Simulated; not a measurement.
# Al2Ga2As4 interface cell: levels of theory, part 2 of 2

The task, for Al2Ga2As4 interface cell: compare levels of theory; the runs are relaxing the atoms and single point.

DFT PBEsol, scalar-relativistic, plane waves, PAW, and further levels as typed in the inputs. The steps go on from the part before.

### 3 Single point: LDA

It takes the final geometry of step 2.

input.yaml

```yaml
crystal:
  lattice:
    - [3.997274634, 0.0, 0.0]
    - [0.0, 3.997274634, 0.0]
    - [0.0, 0.0, 11.306]
  atoms:
    - { symbol: Ga, position: [0.0, 0.0, 0.000517861] }
    - { symbol: As, position: [0.5, 0.0, 0.125] }
    - { symbol: Ga, position: [0.5, 0.5, 0.249482139] }
    - { symbol: As, position: [0.0, 0.5, 0.374488032] }
    - { symbol: Al, position: [0.0, 0.0, 0.4995237441] }
    - { symbol: As, position: [0.5, 0.0, 0.625] }
    - { symbol: Al, position: [0.5, 0.5, 0.7504762559] }
    - { symbol: As, position: [0.0, 0.5, 0.875511968] }
scf:
  occupations: { method: fixed }
  n_extra_bands: 4
output: {}
kpoints:
  mp_grid: { grid: [6, 6, 2] }
hamiltonian:
  xc: lda
```

On the command line:

```sh
> dft run input.yaml --threads 4 --pin off --max-ram 11264MiB --backend cpu --events-out ev --progress --plain --runs-dir out
```

What it wrote (excerpt; [...] marks lines left out):

```text
[... 38 lines left out ...]
SCF 1 converged in 8 iterations: F = -27537.513759 eV  dr2 = 4.09e-9
SCF converged after 8 iterations
Free energy (F): -27537.513759 eV
Harris-Foulkes:  -27537.513759 eV  (|F-HF|=5.28e-9)
Internal energy: -27537.513759 eV  (E = F + TS)
E sigma→0 (E₀):  -27537.513759 eV
Fermi energy:    7.032338 eV
--- Per-component energies (eV) ---
  E_band       = -1203.460647
  E_kinetic    = 695.290767
  E_local      = -13469.005355  (includes V_loc(G=0)·N_el)
  E_nonlocal   = -1785.128106
  E_hartree    = 6890.705939
  E_xc         = -532.621760
  E_vxc        = -494.887126  (∫ρ·V_xc dr)
  E_paw        = -11728.773327  (= ΣΔE_a)
  E_vpaw       = 68.857899  (= ΣTr[D̂ρ^β])
  E_aug_tail   = -0.000276  (compensation charges beyond the density's cutoff)
  E_ewald      = -7619.850952
  E_core_change = 11.869313  (= ΣΔE_core)
  E_smearing   = -0.000000  (= −TS)
  E_closure    = -0.000000  (closes the sum)
  Σ components = -27537.513759   (vs F -27537.513759, Δ=0.00e0)
```

Run time: 7.2 s. Hardware: 4 threads of AMD EPYC 7R43 (Zen 3), shared host; peak memory 0.52 GiB.

### 4 Single point: PBE

It takes the final geometry of step 2.

Edit input.yaml of step 3 so:

```diff
@@ -21,2 +21,2 @@
 hamiltonian:
-  xc: lda
+  xc: pbe
```

On the command line:

```sh
> dft run input.yaml --threads 4 --pin off --max-ram 11264MiB --backend cpu --events-out ev --progress --plain --runs-dir out
```

What it wrote (excerpt; [...] marks lines left out):

```text
Warning: RAYON_NUM_THREADS=4 ignored (pool sized by the plan → 4); use --threads N
scf.n_extra_bands = 4 over 46 filled bands (N_el = 92.0): the run solves 50 bands
[...]
[... 4 set-up lines as earlier in the session ...]
Functional definition: PBE
[...]
Crystal: 8 atoms, lattice volume = 180.650 Å³
Basis set: ecut = 420 eV, 3549 PW (Γ)
Bands: 50, of which v1, the nominal top of the filled ones, is band 46 counted from 1 (45 counted from 0)
[... 2 set-up lines as earlier in the session ...]
k-points: 20 of 72
[...]
SCF iter   1: F=—  HF=-28068.837264 eV  |F-HF|=—  |Δ(HF+E_count)|=         —  Δρ=1.59e-3  dr2=8.22e-3  ethr=1.77e-3  ⟨swp⟩=4.8  Hψ=3402  notcnv=0  defer=23
[...]
SCF iter   7: F=-28068.832596 eV  HF=-28068.832595 eV  |F-HF|=2.30e-7  |Δ(HF+E_count)|=   4.74e-7  Δρ=8.86e-6  dr2=9.78e-8  ethr=1.09e-10  ⟨swp⟩=1.9  Hψ=3159  notcnv=0
[...]
SCF converged after 7 iterations
Free energy (F): -28068.832596 eV
[...]
E sigma→0 (E₀):  -28068.832596 eV
Fermi energy:    7.311143 eV
[...]
```

Wall time 8.1 s (4 threads of AMD EPYC 7R43 (Zen 3), shared host); peak memory 0.58 GiB.

### 5 Single point: r2SCAN

It takes the final geometry of step 2.

Edit input.yaml of step 4 so:

```diff
@@ -17,3 +17,7 @@
   n_extra_bands: 4
-output: {}
+output:
+  write_density: true
+  write_potential: true
+  elf: true
+  volumetric_format: npy
 kpoints:
@@ -21,2 +25,2 @@
 hamiltonian:
-  xc: pbe
+  xc: r2scan
```

On the command line:

```sh
> dft run input.yaml --threads 4 --pin off --max-ram 11264MiB --backend cpu --events-out ev --progress --plain --runs-dir out
```

What it wrote (excerpt; [...] marks lines left out):

```text
Warning: RAYON_NUM_THREADS=4 ignored (pool sized by the plan → 4); use --threads N
scf.n_extra_bands = 4 over 46 filled bands (N_el = 92.0): the run solves 50 bands
[...]
[... 1 set-up line as earlier in the session ...]
Pseudopotential: Ga, paw, valence charge 13, recommended cutoff 500 eV (meta_gga), Ga.paw
Pseudopotential: As, paw, valence charge 15, recommended cutoff 500 eV (meta_gga), As.paw
Pseudopotential: Al, paw, valence charge 3, recommended cutoff 500 eV (meta_gga), Al.paw
Functional definition: r2SCAN
[...]
Crystal: 8 atoms, lattice volume = 180.650 Å³
Basis set: ecut = 500 eV, 4537 PW (Γ), exchange–correlation on 120×120×360 points (64 copies of the dense FFT grid, shifted against one another)
Bands: 50, of which v1, the nominal top of the filled ones, is band 46 counted from 1 (45 counted from 0)
[... 2 set-up lines as earlier in the session ...]
k-points: 20 of 72
[...]
SCF iter   1: F=—  HF=-28123.900516 eV  |F-HF|=—  |Δ(HF+E_count)|=         —  Δρ=6.13e-3  dr2=4.64e-2  dr2_τ=2.73e-2  ethr=1.77e-3  ⟨swp⟩=4.9  Hψ=3409  notcnv=0  defer=29
[...]
SCF iter   8: F=-28123.960973 eV  HF=-28123.960973 eV  |F-HF|=1.95e-9  |Δ(HF+E_count)|=   1.08e-7  Δρ=2.90e-6  dr2=2.95e-8  dr2_τ=4.41e-10  ethr=1.09e-10  ⟨swp⟩=6.0  Hψ=3594  notcnv=0
[...]
SCF converged after 8 iterations
Free energy (F): -28123.960973 eV
[...]
E sigma→0 (E₀):  -28123.960973 eV
Fermi energy:    7.084495 eV
[...]
--- Band table (eV; the first three rows and the last of 20) ---
[...]
```

It took 17 s on 4 threads of AMD EPYC 7R43 (Zen 3), shared host; peak memory 0.92 GiB.

Density in a lattice plane of the grid's cell (edges 4.00 and 11.31 Å, at 0.000 of the third edge), which holds Ga and As and Al.

Ten even steps from '0' (0.01 e/Å³) to '9' (52.47 e/Å³):
```
00000000
00000000
00000000
00000000
00000000
00000000
00003000
00003000
00000000
00000000
00000000
00000000
00000000
00000000
00000000
00000000
00003000
00003000
00000000
91000001
```
Columns run along the first of these edges and rows up along the second, over one cell in 8 and 20 even steps from the bottom left corner. Atoms in the plane (fractional): Ga at (0.00, 0.00), As at (0.50, 0.12), Al at (0.00, 0.50), As at (0.50, 0.62).

ELF in the same plane.

Values, 12 rows by 6 columns:
```
0.24 0.23 0.09 0.02 0.09 0.23
0.07 0.04 0.02 0.03 0.02 0.04
0.01 0.06 0.39 0.60 0.39 0.06
0.08 0.48 0.59 0.31 0.59 0.48
0.32 0.88 0.72 0.32 0.72 0.88
0.17 0.27 0.71 0.60 0.71 0.27
0.32 0.26 0.08 0.03 0.08 0.26
0.08 0.05 0.02 0.02 0.02 0.05
0.01 0.05 0.33 0.52 0.33 0.05
0.07 0.44 0.59 0.32 0.59 0.44
0.24 0.56 0.70 0.31 0.70 0.56
0.38 0.18 0.50 0.53 0.50 0.18
```
Columns run along the first of these edges and rows up along the second, over one cell in 6 and 12 even steps from the bottom left corner. Atoms in the plane (fractional): Ga at (0.00, 0.00), As at (0.50, 0.12), Al at (0.00, 0.50), As at (0.50, 0.62).

Both are smooth fields of the valence electrons: close to the nuclei they are not physical.

The highest ELF values outside the cores: 0.93 on the Al–As line, 1.1 Å from Al; 0.80 on the As–Ga line, 1.1 Å from As.

### 6 Single point: PBE with spin-orbit coupling

It takes the final geometry of step 2.

Edit input.yaml of step 5 so:

```diff
@@ -17,7 +17,3 @@
   n_extra_bands: 4
-output:
-  write_density: true
-  write_potential: true
-  elf: true
-  volumetric_format: npy
+output: {}
 kpoints:
@@ -25,2 +21,6 @@
 hamiltonian:
-  xc: r2scan
+  xc: pbe
+  pseudopotentials: { kind: paw_fr }
+magnetization:
+  noncollinear: true
+  spin_orbit: true
```

On the command line:

```sh
> dft run input.yaml --threads 4 --pin off --max-ram 11264MiB --backend cpu --events-out ev --progress --plain --runs-dir out
```

What it wrote (excerpt; [...] marks lines left out):

```text
Warning: RAYON_NUM_THREADS=4 ignored (pool sized by the plan → 4); use --threads N
scf.n_extra_bands = 4 over 92 filled bands (N_el = 92.0): the run solves 96 bands
[...]
Pseudopotentials: kind: paw_fr
Pseudopotential: Ga, paw_fr, valence charge 13, recommended cutoff 420 eV (normal), Ga.paw#standard-fr
Pseudopotential: As, paw_fr, valence charge 15, recommended cutoff 420 eV (normal), As.paw#standard-fr
Pseudopotential: Al, paw_fr, valence charge 3, recommended cutoff 420 eV (normal), Al.paw#standard-fr
[... 1 set-up line as earlier in the session ...]
[...]
non-collinear run that drives no moment, with spin-orbit: no starting moment large enough to seed its density (crystal.atoms[].spin), no starting occupations that ask for one, no magnetisation constraint and no magnetic field, so the semilocal B_xc is pinned to zero
Crystal: 8 atoms, lattice volume = 180.650 Å³
Basis set: ecut = 420 eV, 3549 PW (Γ)
[...]
SCF iter   9: F=-28069.504638 eV  HF=-28069.504638 eV  |F-HF|=8.24e-8  |Δ(HF+E_count)|=   1.08e-6  Δρ=4.48e-6  dr2=4.63e-8  dr2_m=0.00e0 (ungated)  ethr=1.09e-10  |M|=0.00e0 ∫|m|=0.00e0 μB  |m|>n=0.0e0 m-floor=0.0e0 τ_xc=0.0e0  ⟨swp⟩=3.0  Hψ=5680  notcnv=0
[...]
SCF converged after 9 iterations
Magnetization: |M| = 0.0000 μB,  M = (+0.0000, +0.0000, +0.0000) μB
Absolute magnetization: 0.0000 μB (∫|m|)
  site 0: m = (+0.0000, +0.0000, +0.0000) μB, |m| = 0.0000 μB  (R = 1.01 Å)
  site 1: m = (+0.0000, +0.0000, +0.0000) μB, |m| = 0.0000 μB  (R = 1.01 Å)
  site 2: m = (+0.0000, +0.0000, +0.0000) μB, |m| = 0.0000 μB  (R = 1.01 Å)
  site 3: m = (+0.0000, +0.0000, +0.0000) μB, |m| = 0.0000 μB  (R = 1.01 Å)
  site 4: m = (+0.0000, +0.0000, +0.0000) μB, |m| = 0.0000 μB  (R = 1.01 Å)
  site 5: m = (+0.0000, +0.0000, +0.0000) μB, |m| = 0.0000 μB  (R = 1.01 Å)
  site 6: m = (+0.0000, +0.0000, +0.0000) μB, |m| = 0.0000 μB  (R = 1.01 Å)
  site 7: m = (+0.0000, +0.0000, +0.0000) μB, |m| = 0.0000 μB  (R = 1.01 Å)
Free energy (F): -28069.504638 eV
[...]
E sigma→0 (E₀):  -28069.504638 eV
Fermi energy:    7.414522 eV
[...]
```

It took 40 s on 4 threads of AMD EPYC 7R43 (Zen 3), shared host; peak memory 2 GiB.

### 7 Single point: HSE06, no spin, mesh 4×4×1

It takes the final geometry of step 2. The density is read from an earlier step.

Edit input.yaml of step 6 so:

```diff
@@ -19,8 +19,10 @@
 kpoints:
-  mp_grid: { grid: [6, 6, 2] }
+  mp_grid: { grid: [4, 4, 1] }
 hamiltonian:
-  xc: pbe
-  pseudopotentials: { kind: paw_fr }
-magnetization:
-  noncollinear: true
-  spin_orbit: true
+  xc: hse06
+checkpoint:
+  read: start.run
+  write: ck
+  compress: false
+  write_wavefunctions: false
+  write_every: 100000
```

On the command line:

```sh
> dft run input.yaml --threads 4 --pin off --max-ram 11264MiB --backend cpu --events-out ev --progress --plain --runs-dir out
```

What it wrote (excerpt; [...] marks lines left out):

```text
Warning: checkpoint.read: hamiltonian.xc differs: saved pbe, current hse06; the SCF iterates under this deck's functional from the saved state
Warning: RAYON_NUM_THREADS=4 ignored (pool sized by the plan → 4); use --threads N
scf.n_extra_bands = 4 over 46 filled bands (N_el = 92.0): the run solves 50 bands
[...]
[... 4 set-up lines as earlier in the session ...]
Functional definition: HSE06
[...]
davidson cushion auto → on  (no smearing: the cushion is to keep the highest requested band from converging to the state above it; pin scf.eigensolver.cushion to override)
Crystal: 8 atoms, lattice volume = 180.650 Å³
Basis set: ecut = 420 eV, 3549 PW (Γ)
[...]
hybrid outer 1: dexx = +3.522e-2 eV, tail = 2.24e-4 eV
[...]
Frozen-core exchange: fock
[...]
SCF iter   4: F=-28075.656108 eV  HF=-28075.656108 eV  |F-HF|=2.42e-8  |Δ(HF+E_count)|=   3.60e-7  Δρ=7.93e-6  dr2=6.99e-8  ethr=3.89e-10  ⟨swp⟩=3.8  Hψ=758  notcnv=0  defer=2
[...]
hybrid outer 2: dexx = +4.811e-6 eV, tail = 3.06e-7 eV, Δε = 3.68e-3 eV (about 1.16e-4 eV left of the loop's levels)
hybrid SCF converged: 2 outer / 12 inner (+4 warm-up), last move |dexx| = 4.81e-6 eV, tail = 3.06e-7 eV
Stability not checked: this state was not tested for a lower state beside it, because the functional holds exact exchange (a hybrid, or Hartree-Fock), whose exchange loop this test does not read (fock_operator; see scf.lower_state_search)
Free energy (F): -28075.656023 eV
Frozen-core exchange: fock
[...]
E sigma→0 (E₀):  -28075.656023 eV
Fermi energy:    6.888983 eV
[...]
--- Band table (eV; the first three rows and the last of 6) ---
[...]
  guard bands above this table: 3 of the run's 50 bands, where the rule asks 5: the bands that hold charge and the lowest empty level above them stay in the table. The solve was not asked for them (output.publish_guard_bands: true or output.eigenvalues: true publishes all)
```

Wall time 31 s (4 threads of AMD EPYC 7R43 (Zen 3), shared host); peak memory 1.8 GiB.

### 8 Summary of results

This closing draws on all 2 parts.

| step | level | k mesh | energy (eV) | gap on the mesh (eV) | time |
| --- | --- | --- | --- | --- | --- |
| 2 | PBEsol | 6×6×2 | -27790.559 | 1.11 | 18 s |
| 3 | LDA | 6×6×2 | -27537.514 | n/a | 7.2 s |
| 4 | PBE | 6×6×2 | -28068.833 | n/a | 8.1 s |
| 5 | r2SCAN | 6×6×2 | -28123.961 | 1.68 | 17 s |
| 6 | PBE with spin-orbit coupling | 6×6×2 | -28069.505 | n/a | 40 s |
| 7 | HSE06 | 4×4×1 | -28075.656 | 2.02 | 31 s |

Totals of different systems or levels have different zeros; only balanced differences at one level mean anything.

What this shows: The rows set the runs side by side; convergence of the settings was not tested in this session.
